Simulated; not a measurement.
The guess for SiGeS3 was made by a generator: random cell by space group and Wyckoff sites (P6/mmm, No. 191). The dimensions are guesses.

Space group P6/mmm (No. 191). a = 4.953 Å, b = 4.953 Å, c = 4.986 Å, α = 90.00°, β = 90.00°, γ = 120.00°
```json
{"atom": "Si", "site": "1a", "symmetry": "6/mmm", "x": "0.0000", "y": "0.0000", "z": "0.0000"}
{"atom": "Ge", "site": "1b", "symmetry": "6/mmm", "x": "0.0000", "y": "0.0000", "z": "0.5000"}
{"atom": "S", "site": "3g", "symmetry": "mmm", "x": "0.5000", "y": "0.0000", "z": "0.5000"}
```

Computed with an electronic-structure code, DFT PBE, scalar-relativistic, plane waves, PAW. Cutoff 420 eV, Gaussian smearing, Γ-centred meshes. Cell and atoms relax first on a coarse mesh and then on a finer one. In between, the cell is made exact in the group found at 0.06 Å. In metals the finer mesh still leaves noise of several meV/atom or more. The steps can't lower the symmetry of their start. No spin polarisation.

A guess keeps its type if space group and coordination stay and the shape of the cell changes little (axis ratios within about 15 %, angles within 6°); the volume may change.

Question: Does it keep its structure type, or change into something else?

Answer: It keeps its type. The symmetry stays P6/mmm (No. 191). The volume per atom grows by 14.3 %, from 21.2 to 24.2 Å³. The shortest distance goes from 2.48 Å (Ge–S and S–S) to 2.45 Å (Si–Ge). The ratio c/a of the conventional cell changes by a factor of 0.91. Counting neighbours within 15 % of an atom's shortest distance, the start has Ge 8, S 6, Si 2 and the end Ge 8, S 6, Si 2.

The last run used a 12×12×8 mesh (in the run's order of axes) for its 5-atom cell and Gaussian smearing of 0.10 eV. Symmetry constrained the relaxation, so the result can be a saddle point. Another cell of SiGeS3 relaxed alike, in Amm2, lies 1.34 eV/atom lower, so this cell isn't the stable form at this level.

Wall times with 5 atoms in the input, where recorded: PBE single point, 8 s; PBE cell relaxation (3 runs), 39 s to 4.6 min each. They ran on one thread of Intel Xeon at 2.5 GHz (Skylake/Cascade Lake). Launch command: `dft run input.yaml --threads 1 --pin off --max-ram 2560MiB --backend cpu --events-out ev --progress --plain --runs-dir out`. Each time covers all that its run computed. The hosts were shared with other jobs. The program was a development build.
